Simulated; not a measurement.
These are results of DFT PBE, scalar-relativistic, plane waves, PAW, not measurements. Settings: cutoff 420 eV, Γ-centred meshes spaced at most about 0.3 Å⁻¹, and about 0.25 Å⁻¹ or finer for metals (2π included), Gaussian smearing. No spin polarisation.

These are static total energies at zero pressure.

Question: Which of these relaxed structures of Yb2Sn3 is the lowest in energy?
A.

```
CELL_PARAMETERS angstrom
4.50064 0.00000 0.00000
2.23281 5.37017 0.00000
0.03944 2.42708 6.07556
ATOMIC_POSITIONS crystal
Yb 0.35319 0.29040 0.20241
Yb 0.64681 0.70960 0.79759
Sn 0.00000 0.00000 0.00000
Sn 0.32566 0.34875 0.67487
Sn 0.67434 0.65125 0.32513
```

B.

```
CELL_PARAMETERS angstrom
4.47316 0.00000 0.00000
0.00000 4.47316 0.00000
0.00000 0.00000 7.96105
ATOMIC_POSITIONS crystal
Yb 0.00000 0.00000 0.43599
Yb 0.50000 0.50000 0.79744
Sn 0.50000 0.00000 0.12912
Sn 0.00000 0.50000 0.12912
Sn 0.00000 0.00000 0.82566
```

C.

```
CELL_PARAMETERS angstrom
5.17709 0.00000 0.00000
-2.58854 4.48349 0.00000
0.00000 0.00000 6.43388
ATOMIC_POSITIONS crystal
Yb 0.33333 0.66667 0.84260
Yb 0.66667 0.33333 0.15740
Sn 0.00000 0.00000 0.00000
Sn 0.33333 0.66667 0.36011
Sn 0.66667 0.33333 0.63989
```

D.

```
CELL_PARAMETERS angstrom
6.48055 0.00000 0.00000
-3.24028 5.61232 0.00000
0.00000 0.00000 8.00334
ATOMIC_POSITIONS crystal
Yb 0.00000 0.00000 0.00000
Yb 0.33333 0.66667 0.50000
Yb 0.66667 0.33333 0.50000
Yb 0.00000 0.00000 0.50000
Sn 0.50000 0.00000 0.18413
Sn 0.00000 0.50000 0.18413
Sn 0.50000 0.50000 0.18413
Sn 0.50000 0.00000 0.81586
Sn 0.00000 0.50000 0.81586
Sn 0.50000 0.50000 0.81586
```

Answer: A. The next of these, C, lies 81 meV/atom higher. Forms: A P-1; C P-3m1; D P6/mmm; B P4mm. Counting all near atoms (those within 1.25 times the shortest distance at each site; a plus sign parts nearer from farther groups; a slash parts the counts of unlike sites): A has Yb 10+1, Sn 9/10; C has Yb 11, Sn 11/6+6; D has Yb 6+6/12+2/20, Sn 9; B has Yb 5/8, Sn 9/10. Origin: A, invented, then shaken at random and relaxed again; B, C and D, invented.

For metals, differences of a few meV/atom aren't resolved. The 4f shell of Yb is treated without a Hubbard U. Cells relaxed within their symmetry can be saddle points. Some candidate types were left out of the draw beforehand, so a known form may be missing.
